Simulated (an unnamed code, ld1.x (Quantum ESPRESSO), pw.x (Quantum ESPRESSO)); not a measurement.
**From atom to crystal: TM potential for Al (Z = 13)**

ld1.x (Quantum ESPRESSO) 7.5 input, shortened:

```
&input
   title='Al', zed=13., rel=1, dft='PBE', iswitch=3,
   config='[Ne] 3s2 3p1 3d-2'
 /
 &inputp
   pseudotype=2, tm=.true., lloc=-2, rcloc=1.85,
   nlcc=.true.
 /
3
3S  1  0   2.00   0.00  2.15  2.15  0.0
3P  2  1   1.00   0.00  1.90  1.90  0.0
3D  3  2  -2.00   0.20  1.75  1.75  0.0
 &test
   configts(1)='3s2 3p1'
 /
```

Atomic tests: cutoffs needed: 10 Ry and 30 Ry (the cutoffs (Ry, on a coarse ladder) from which the occupation-weighted sum of valence levels, in a spherical-Bessel basis at the reference potential, stays within 10 and 1 mRy of its value at 400 Ry); ghost test: no extra level below or beside the all-electron valence levels (s, p, d, f tested) (spherical-Bessel basis up to 400 Ry, 20 bohr box); largest excitation error: +23 meV (all-electron minus pseudo) for 3s1 3p0, out of 7 test configurations.

Crystal test: sc Al in pw.x 7.5, no spin, 12³ k-points, Fermi–Dirac smearing 0.01 Ry, cutoffs 50/200 Ry. The lattice is a test structure that the element need not adopt, and mesh and smearing are coarse.

pw.x input:

```
&control
  calculation='scf', prefix='x', pseudo_dir='./', outdir='./tmp', tstress=.true., disk_io='none'
/
&system
  ibrav=0, nat=1, ntyp=1, ecutwfc=50, ecutrho=200, nbnd=8,
  occupations='smearing', smearing='fd', degauss=0.01
/
&electrons
  conv_thr=1e-09, mixing_beta=0.4, electron_maxstep=70
/
ATOMIC_SPECIES
Al 1.0 Al.UPF
CELL_PARAMETERS angstrom
  2.71830272 0.00000000 0.00000000
  0.00000000 2.71830272 0.00000000
  0.00000000 0.00000000 2.71830272
ATOMIC_POSITIONS crystal
Al 0.0000 0.0000 0.0000
K_POINTS automatic
12 12 12 0 0 0
```

```bash
pw.x < Al.scf.in > Al.scf.out
```

Task: How does the run end?

Result: It converges; the pressure is -0.11 GPa against 0.26 GPa from all-electron LAPW.  The log shows:

```
     using ibrav=0 with symmetry is DISCOURAGED, use correct ibrav instead
     lattice parameter (alat)  =       5.1368  a.u.
     unit-cell volume          =     135.5470 (a.u.)^3
     number of electrons       =         3.00
     number of Kohn-Sham states=            8
     kinetic-energy cutoff     =      50.0000  Ry
     charge density cutoff     =     200.0000  Ry
     scf convergence threshold =      1.0E-09
     Exchange-correlation= PBE
     number of k points=    84  Fermi-Dirac smearing, width (Ry)=  0.0100
     iteration #  1     ecut=    50.00 Ry     beta= 0.40
     total energy              =      -5.44683813 Ry
     estimated scf accuracy    <       0.00316729 Ry
     iteration #  2     ecut=    50.00 Ry     beta= 0.40
     total energy              =      -5.44662202 Ry
     estimated scf accuracy    <       0.00099610 Ry
     iteration #  3     ecut=    50.00 Ry     beta= 0.40
     total energy              =      -5.44668003 Ry
     estimated scf accuracy    <       0.00001149 Ry
     iteration #  4     ecut=    50.00 Ry     beta= 0.40
     total energy              =      -5.44668065 Ry
     estimated scf accuracy    <       0.00000002 Ry
     iteration #  5     ecut=    50.00 Ry     beta= 0.40
     total energy              =      -5.44668068 Ry
     estimated scf accuracy    <          1.4E-09 Ry
     iteration #  6     ecut=    50.00 Ry     beta= 0.40
     the Fermi energy is     5.5915 ev
!    total energy              =      -5.44668068 Ry
     estimated scf accuracy    <          9.2E-10 Ry
     smearing contrib. (-TS)   =      -0.00231694 Ry
     The total energy is F=E-TS. E is the sum of the following terms:
     one-electron contribution =       2.43760413 Ry
     hartree contribution      =       0.03179140 Ry
     xc contribution           =      -2.94267989 Ry
     ewald contribution        =      -4.97107938 Ry
     convergence has been achieved in   6 iterations
          total   stress  (Ry/bohr**3)                   (kbar)     P=       -1.09
     Message from routine punch:
     Nothing written, as per user request (disk_io='none')
```

One of the runs behind this took 1 s (wall time) on one thread (processor not recorded).
